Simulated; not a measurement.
# Calculated 67Zn NMR of the central transition for LiZnPO4

Cell: a diffraction structure from the COD, its atoms then relaxed with PBE in this cell.

Space group R3:H (No. 146); a = 13.6280, c = 9.0960 Å, γ = 120.00°.

| site | Wyckoff | site symmetry | x | y | z |
| --- | --- | --- | --- | --- | --- |
| Li1 | 9b | 1 | 0.0137 | 0.2066 | 0.4170 |
| Li4 | 9b | 1 | 0.3123 | 0.4533 | 0.5807 |
| Zn7 | 9b | 1 | 0.7872 | 0.8071 | 0.7502 |
| Zn10 | 9b | 1 | 0.2084 | 0.1927 | 0.2477 |
| P13 | 9b | 1 | 0.9868 | 0.7902 | 0.5821 |
| P16 | 9b | 1 | 0.8641 | 0.3206 | 0.4171 |
| O19 | 9b | 1 | 0.9234 | 0.7943 | 0.7218 |
| O22 | 9b | 1 | 0.0703 | 0.2019 | 0.2259 |
| O25 | 9b | 1 | 0.9806 | 0.3263 | 0.4161 |
| O28 | 9b | 1 | 0.9982 | 0.6827 | 0.5842 |
| O31 | 9b | 1 | 0.2250 | 0.4476 | 0.7461 |
| O34 | 9b | 1 | 0.4608 | 0.2060 | 0.2794 |
| O37 | 9b | 1 | 0.9241 | 0.7939 | 0.4418 |
| O40 | 9b | 1 | 0.7854 | 0.8914 | 0.5794 |

One atom of each set is listed; the run and its k-mesh use a cell of 42 atoms with edges of 8.43, 8.43, 8.43 Å.

All values are calculated (DFT, r2SCAN, plane waves and PAW, scalar-relativistic, 500 eV cutoff, Γ-centred 4×4×4 k-points, Fermi–Dirac smearing 0.02 eV), not measured.

67Zn has I = 5/2 and Q = 122.0 mb (Pyykkö 2018); at 28.2 T its Larmor frequency is ν₀ = 75.3 MHz. Only the quadrupole interaction is simulated: positions count from each site's isotropic chemical shift, and J coupling is left out, as are shift anisotropy and dipolar coupling, which fast spinning averages.

**Question.** Give C_Q, η, the quadrupolar product P_Q = |C_Q|(1 + η²/3)^½, the second-order isotropic shift and the breadth of the pattern (fast magic-angle spinning) for each Zn site.

**Answer.** 

| site | first shell | C_Q (MHz) | η | P_Q (MHz) | δ_QIS (ppm) | breadth (kHz) |
| --- | --- | --- | --- | --- | --- | --- |
| Zn7 | 4 O at 1.94–1.97 Å; also 1 O at 3.02 Å | 8.35 | 0.80 | 9.19 | -89.5 | 15.3 |
| Zn10 | 4 O at 1.94–1.96 Å; also 1 O at 3.20 Å | -5.27 | 0.70 | 5.68 | -34.2 | 5.91 |

δ_QIS = −(ν_Q²/30ν₀²)[I(I+1) − 3/4](1 + η²/3) × 10⁶ ppm with ν_Q = 3|C_Q|/[2I(2I−1)]; it falls as 1/B₀² in ppm, and the breadth as 1/B₀ in kHz.

The broadest static pattern spans 50 kHz. The table holds for spinning faster than that; slower spinning leaves sidebands.

The largest force is 0.5 eV/Å, so the atoms aren't at the calculated equilibrium and relaxing them would move these values. With these PAW files V_zz is typically within 2 to 3 % of all-electron values, but misses above 10 % occur on Zn.

Time and hardware: the run behind this (42 atoms in its input) took 92 s of wall time on 4 threads of AMD EPYC 7B13 (Zen 3), with a peak memory of 3.6 GiB. The command was `dft run input.yaml --threads 4 --pin off --max-ram 8192MiB --backend cpu --events-out ev --progress --plain --runs-dir out`. The host was shared, so the time is rough. The program was a development build.
